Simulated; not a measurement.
A 6-atom cell of MgCdF4 built on the fluorite structure (relaxed group P4/mmm) at its r2SCAN geometry, run at 4 levels of theory. Non-magnetic throughout. Whether this structure exists isn't addressed.

The PBE+SOC input:
```yaml
crystal:
  lattice:
    - [3.6340401569, 0.0, 0.0]
    - [0.0, 3.6340401569, 0.0]
    - [0.0, 0.0, 5.2477334804]
  atoms:
    - { symbol: Mg, position: [0.0, 0.0, 0.0] }
    - { symbol: F, position: [0.0, 0.5, 0.7684323953] }
    - { symbol: F, position: [0.0, 0.5, 0.2315676047] }
    - { symbol: Cd, position: [0.5, 0.5, 0.5] }
    - { symbol: F, position: [0.5, 0.0, 0.2315676047] }
    - { symbol: F, position: [0.5, 0.0, 0.7684323953] }
kpoints:
  mp_grid: { grid: [8, 8, 6] }
  band_path:
    path:
      - [0.0, 0.0, 0.0]
      - [0.0, 0.5, 0.0]
      - [0.5, 0.5, 0.0]
      - [0.0, 0.0, 0.5]
      - [0.0, 0.5, 0.5]
      - [0.5, 0.5, 0.5]
    npoints: 1
hamiltonian:
  xc: pbe
scf:
  occupations: { method: fixed }
  n_extra_bands: 10
magnetization:
  noncollinear: true
  spin_orbit: true
output:
  forces: true
  stress: true
  eigenvalues: true
  write_density: true
  write_potential: true
  elf: true
  volumetric_format: npy
```

Main results, then, where recorded, the levels near the gap in eV from the Fermi energy (columns number the bands from 0), one row a point of the path (Γ, X, M, Z, R, A):
```
Crystal: 6 atoms, lattice volume = 69.303 Å³
Symmetry: 16 space group operations + 16 with time reversal
Magnetic group: BNS 123.340 (UNI 1000)
```
```
Basis set: ecut = 420 eV, 1345 PW (Γ)
Bands: 68, of which v1, the nominal top of the filled ones, is band 58 counted from 1 (57 counted from 0)
k-points: 60 of 384
Free energy (F): -13419.726913 eV
Fermi energy:    5.717265 eV
--- Forces (eV/Å), atoms counted from 1 ---
  atom   1  Mg      0.00000      0.00000      0.00000
  atom   2  F       0.00000      0.00000      0.07943
  atom   3  F       0.00000      0.00000    -0.07943
  atom   4  Cd      0.00000      0.00000      0.00000
  atom   5  F       0.00000      0.00000    -0.07943
  atom   6  F       0.00000      0.00000      0.07943
--- Stress (GPa, compression-positive) ---
        5.247243       0.000000       0.000000
        0.000000       5.247243       0.000000
        0.000000       0.000000       5.420275
  P = ⅓ Tr σ = 5.3049 GPa (53.049 kbar)
```
```tsv
band_50	band_51	band_52	band_53	band_54	band_55	band_56	band_57	band_58	band_59	band_60	band_61	band_62	band_63
-1.032	-1.032	-0.577	-0.577	-0.246	-0.246	-0.166	-0.166	4.006	4.006	10.034	10.034	10.625	10.625
-1.774	-1.774	-0.879	-0.879	-0.468	-0.468	-0.329	-0.329	7.002	7.002	8.324	8.324	11.470	11.470
-0.474	-0.474	-0.373	-0.373	-0.351	-0.351	-0.152	-0.152	7.990	7.990	10.160	10.160	10.394	10.394
-0.838	-0.838	-0.460	-0.460	-0.390	-0.390	-0.282	-0.282	5.563	5.563	7.477	7.477	11.571	11.571
-1.748	-1.748	-1.631	-1.631	-0.789	-0.789	-0.650	-0.650	7.384	7.384	8.963	8.963	10.505	10.505
-0.774	-0.774	-0.640	-0.640	-0.579	-0.579	0.000	0.000	8.305	8.305	11.269	11.269	11.540	11.540
```

PBE+SOC gives an indirect gap of 4.01 eV, from A to Γ; the least direct gap is 4.17 eV at Γ.

Question: In the first input these blocks are replaced (the band path and keys that only write files left aside):
```yaml
hamiltonian:
  xc: r2scan
scf:
  occupations: { method: fixed }
  n_extra_bands: 5
```
(magnetization left out)
What comes out?

Answer:
```
Basis set: ecut = 500 eV, 1795 PW (Γ)
Bands: 34, of which v1, the nominal top of the filled ones, is band 29 counted from 1 (28 counted from 0)
k-points: 60 of 384
Free energy (F): -13440.326380 eV
Fermi energy:    5.136270 eV
--- Forces (eV/Å), atoms counted from 1 ---
  atom   1  Mg      0.00000      0.00000      0.00000
  atom   2  F       0.00000      0.00000    -0.00029
  atom   3  F       0.00000      0.00000      0.00029
  atom   4  Cd      0.00000      0.00000      0.00000
  atom   5  F       0.00000      0.00000      0.00029
  atom   6  F       0.00000      0.00000    -0.00029
--- Stress (GPa, compression-positive) ---
        0.027353       0.000000       0.000000
        0.000000       0.027353       0.000000
        0.000000       0.000000       0.035162
  P = ⅓ Tr σ = 0.0300 GPa (0.300 kbar)
```
```tsv
band_25	band_26	band_27	band_28	band_29	band_30	band_31
-1.075	-0.586	-0.213	-0.213	4.727	11.054	11.634
-1.786	-0.893	-0.479	-0.341	7.822	8.960	12.442
-0.482	-0.363	-0.363	-0.166	8.907	11.243	11.243
-0.877	-0.432	-0.432	-0.303	6.254	8.326	12.349
-1.787	-1.657	-0.782	-0.692	8.225	9.513	11.190
-0.793	-0.653	-0.599	0.000	9.223	11.883	12.393
```
The r2SCAN gap is indirect, 4.73 eV (A to Γ), below the direct gap of 4.94 eV at Γ. The mean stress is close to zero (0.03 GPa).

Question: In the first input these blocks are replaced (the band path and keys that only write files left aside):
```yaml
kpoints:
  mp_grid: { grid: [4, 4, 4] }
hamiltonian:
  xc: hse06
scf:
  occupations: { method: fixed }
  n_extra_bands: 5
```
(magnetization left out)
What comes out?

Answer:
```
Basis set: ecut = 420 eV, 1345 PW (Γ)
Bands: 34, of which v1, the nominal top of the filled ones, is band 29 counted from 1 (28 counted from 0)
k-points: 18 of 64
Exchange kernel: α = 0.2500, screened, ω = 0.2079 Å⁻¹, Wigner–Seitz truncation, v(0) = 1030.7558 eV·Å³, q-mesh 4×4×4
hybrid outer 1: dexx = +2.056e-2 eV, tail = 8.42e-5 eV
hybrid outer 2: dexx = +6.395e-7 eV, tail = 5.50e-8 eV, Δε = 3.39e-3 eV, ΔF = 1.13e-2 eV/Å
hybrid outer 3: dexx = +6.926e-10 eV, tail = 3.70e-10 eV, Δε = 1.34e-4 eV, ΔF = 2.91e-4 eV/Å
Free energy (F): -13420.502436 eV
Fermi energy:    4.113997 eV
--- Forces (eV/Å), atoms counted from 1 ---
  atom   1  Mg      0.00000      0.00000      0.00000
  atom   2  F       0.00000      0.00000      0.00134
  atom   3  F       0.00000      0.00000    -0.00134
  atom   4  Cd      0.00000      0.00000      0.00000
  atom   5  F       0.00000      0.00000    -0.00134
  atom   6  F       0.00000      0.00000      0.00134
--- Stress (GPa, compression-positive) ---
        1.336213       0.000000       0.000000
        0.000000       1.336213       0.000000
        0.000000       0.000000       1.258046
  P = ⅓ Tr σ = 1.3102 GPa (13.102 kbar)
```
```tsv
band_25	band_26	band_27	band_28	band_29	band_30	band_31
-1.105	-0.596	-0.228	-0.228	6.137	12.406	12.960
-1.875	-0.911	-0.527	-0.345	9.325	10.443	13.855
-0.500	-0.367	-0.367	-0.169	10.430	12.583	12.583
-0.903	-0.451	-0.451	-0.330	7.721	9.672	13.811
-1.869	-1.748	-0.842	-0.738	9.744	11.060	12.729
-0.817	-0.674	-0.612	0.000	10.781	13.559	13.799
```
With HSE06 the valence top lies at A and the conduction bottom at Γ, 6.14 eV higher; the smallest vertical gap, at Γ, is 6.37 eV. The mean pressure is +1.3 GPa (compression positive), so HSE06 would enlarge the cell's volume. (The program warns that its thresholds are loose for a hybrid's stress.)

Question: In the first input these blocks are replaced (the band path and keys that only write files left aside):
```yaml
kpoints:
  mp_grid: { grid: [4, 4, 4] }
hamiltonian:
  xc: pbe0
scf:
  occupations: { method: fixed }
  n_extra_bands: 5
```
(magnetization left out)
What comes out?

Answer:
```
Basis set: ecut = 420 eV, 1345 PW (Γ)
Bands: 34, of which v1, the nominal top of the filled ones, is band 29 counted from 1 (28 counted from 0)
k-points: 18 of 64
hybrid outer 1: dexx = +2.645e-2 eV, tail = 1.15e-4 eV
hybrid outer 2: dexx = +1.203e-6 eV, tail = 7.68e-8 eV, Δε = 3.72e-3 eV, ΔF = 1.05e-2 eV/Å
hybrid outer 3: dexx = +1.258e-9 eV, tail = 7.22e-10 eV, Δε = 1.56e-4 eV, ΔF = 3.23e-4 eV/Å
Free energy (F): -13420.470463 eV
Fermi energy:    3.700159 eV
--- Forces (eV/Å), atoms counted from 1 ---
  atom   1  Mg      0.00000      0.00000      0.00000
  atom   2  F       0.00000      0.00000    -0.00313
  atom   3  F       0.00000      0.00000      0.00313
  atom   4  Cd      0.00000      0.00000      0.00000
  atom   5  F       0.00000      0.00000      0.00313
  atom   6  F       0.00000      0.00000    -0.00313
--- Stress (GPa, compression-positive) ---
        1.167077       0.000000       0.000000
        0.000000       1.167077       0.000000
        0.000000       0.000000       1.079104
  P = ⅓ Tr σ = 1.1378 GPa (11.378 kbar)
```
```tsv
band_25	band_26	band_27	band_28	band_29	band_30	band_31
-1.103	-0.600	-0.228	-0.228	6.895	13.192	13.730
-1.884	-0.913	-0.528	-0.344	10.112	11.216	14.644
-0.505	-0.367	-0.367	-0.169	11.218	13.353	13.353
-0.904	-0.450	-0.450	-0.331	8.499	10.442	14.584
-1.876	-1.754	-0.844	-0.740	10.535	11.834	13.502
-0.819	-0.678	-0.614	0.000	11.575	14.330	14.575
```
PBE0 gives an indirect gap of 6.90 eV, from A to Γ; the least direct gap is 7.12 eV at Γ. The mean pressure is +1.1 GPa (compression positive), so PBE0 would enlarge the cell's volume. (The program warns that its thresholds are loose for a hybrid's stress.)

Small level splittings and stresses of the hybrids carry the error of their coarser meshes.

Totals of different functionals, or with and without spin-orbit coupling, can't be compared.

Only the levels marked +SOC include spin-orbit coupling.

The meshes of the hybrids are coarse, so their gaps aren't converged to the digits shown.

Cost: 7 timed runs behind this (inputs of 6 atoms) took 4 to 36 s of wall time each (median 17 s), on 4 threads of Arm Neoverse V1. Of these: PBE band structure, 4 s; r2SCAN single point, 7.2 s; r2SCAN relaxation, 16 s; PBE relaxation, 17 s; PBE0 single point, 36 s; HSE06 single point, 36 s. Launch command: `dft run input.yaml --threads 4 --pin off --max-ram 6451MiB --backend cpu --events-out ev --progress --plain --runs-dir out`. Each time covers all that its run computed. The hosts were shared, and the program was a development build.
